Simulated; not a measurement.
Method: DFT PBE, scalar-relativistic, plane waves, PAW. All cells share a 420 eV cutoff and Γ-centred k meshes spaced at most about 0.3 Å⁻¹ (about 0.25 or finer for metals, 2π included). No spin polarisation.

These are static total energies at zero pressure.

Task: Order these relaxed structures of TaBrF4 by energy, lowest first, with the energy over the lowest of them.
1.

```xyz
6
Lattice="4.0961 0.0000 0.0000 0.0000 4.0961 0.0000 0.0000 0.0000 6.9084" Properties=species:S:1:pos:R:3 pbc="T T T"
Ta    2.0481    2.0481    3.4542
Br    0.0000    0.0000    0.0000
F     2.0481    2.0481    5.3010
F     2.0481    2.0481    1.6074
F     2.0481    0.0000    3.4542
F     0.0000    2.0481    3.4542
```

2.

```xyz
6
Lattice="2.6316 -3.7322 0.0000 2.6316 3.7322 0.0000 0.0000 0.0000 3.6491" Properties=species:S:1:pos:R:3 pbc="T T T"
Ta    0.0000    0.0000    1.8245
Br    2.6316    0.0000    0.0000
F     2.6316    2.6741    0.0000
F     2.6316   -2.6741    0.0000
F     1.3158    1.8661    1.8245
F     1.3158   -1.8661    1.8245
```

Result: 1 (0 meV/atom), 2 (493 meV/atom). Forms: cell 1 P4/mmm; cell 2 Cmmm. Counting Br or F atoms around Ta (for each partner element, those within 1.25 times its shortest distance or 1.15 times the sum of covalent radii, where it is the nearest in units of that sum or under 1.3): cell 1 has Ta 6; cell 2 has Ta 12. Both come from invented guesses.

Weakly bound directions are ill-defined at this level, which has no dispersion term (P4/mmm), and this can change margins and order among such cells. These runs have no spin–orbit coupling, which can matter for Ta. Cells relaxed within their symmetry can be saddle points. Some structure types and database cells were kept out of the candidates from the start, so a known form may be missing.
